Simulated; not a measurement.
## CdTe: the change of energy above given cell and pressure with volume ratio

Plane-wave density functional theory, PAW datasets, Gaussian smearing 0.05 eV: equation of state, the given cell scaled in volume with shape and atoms relaxed at each volume. The results are calculated, by an electronic-structure code.

The cell before it is scaled or strained (space group Fm-3m, No. 225):
```
CELL_PARAMETERS angstrom
0.00000 2.99800 2.99800
2.99800 0.00000 2.99800
2.99800 2.99800 0.00000
ATOMIC_POSITIONS crystal
Cd 0.50000 0.50000 0.50000
Te 0.00000 0.00000 0.00000
```

Settings of every row: paw set soft_2; functional PBEsol; spin treatment none; moment partition spheres; spin axis none; wave cutoff 420 eV; k mesh 8x8x8; symmetry use detected.

Atom hubbard u: 0 on all atoms.

Limits: no spin-orbit coupling, which can matter with elements this heavy.

| row | volume ratio | V (Å³/atom) | energy above given cell (meV per atom) | pressure (GPa) |
| --- | --- | --- | --- | --- |
| 1 | 0.96 | 25.868 | ? | ? |
| 2 | 0.98 | 26.407 | 1.94 | 1.195 |
| 3 | 1 | 26.946 | 0 | -0.004 |
| 4 | 1.02 | 27.485 | 1.87 | -1.069 |
| 5 | 1.04 | 28.024 | 7.1 | -2.013 |

Question: what energy above given cell and pressure should row 1 give?

Worked fit of energy above given cell. Take u = (V_r/V)^(2/3) − 1 with V_r = 27.215 Å³ an atom, which is twice the finite (Eulerian) strain; such expansions in the strain, on which the Birch-Murnaghan equation of state is built, carry the rest volume and the bulk modulus. The shown rows have u = 0.0203, 0.00664, -0.00656, -0.01934. Least squares give energy above given cell = 0.486 − 140.42 × u + 10435.6 × u² meV per atom; a straight line predicts inner rows, each left out in turn, worse (root mean square 2.6 against 0.031 meV per atom). The rows lie off it by 0.00, -0.01, 0.01, -0.01. The withheld row has u = 0.03442, so the fit gives 0.486 − 140.42 × (0.03442) + 10435.6 × (0.03442)² = 8.02 meV per atom.

The calculation gave 8.16 meV per atom. The fit lies 0.14 meV per atom (1.7 % of the value, 1.7 % of the column's range) below it; its largest miss of a shown row is 0.01 meV per atom. This row lies beyond the range of the fit.

Worked fit of pressure. Take u = (V_r/V)^(2/3) − 1 with V_r = 27.215 Å³ an atom, which is twice the finite (Eulerian) strain; such expansions in the strain, on which the Birch-Murnaghan equation of state is built, carry the rest volume and the bulk modulus. The shown rows have u = 0.0203, 0.00664, -0.00656, -0.01934. Least squares give pressure = −0.5512 + 80.674 × u + 263.25 × u² GPa; a straight line predicts inner rows, each left out in turn, worse (root mean square 0.066 against 0.0002 GPa). All shown rows lie on it to the printed digit. The pressure vanishes at u = 0.0067, or V = 26.94 Å³ an atom, and there the bulk modulus with shape and atoms relaxed is B = −V dP/dV = (2/3)(1 + u) dP/du = 56.5 GPa. The withheld row has u = 0.03442, so the fit gives −0.5512 + 80.674 × (0.03442) + 263.25 × (0.03442)² = 2.537 GPa.

The calculation gave 2.545 GPa. The fit lies 0.008 GPa (0.18 % of the column's range) below it; its largest miss of a shown row is 0.000 GPa. This row lies beyond the range of the fit.

Timing: 5 of the runs behind this (PBEsol single point; inputs of 2 atoms) took 1.1 to 3.4 s of wall time each (median 1.2 s), on 4 threads (processor not recorded). The program was a development build.
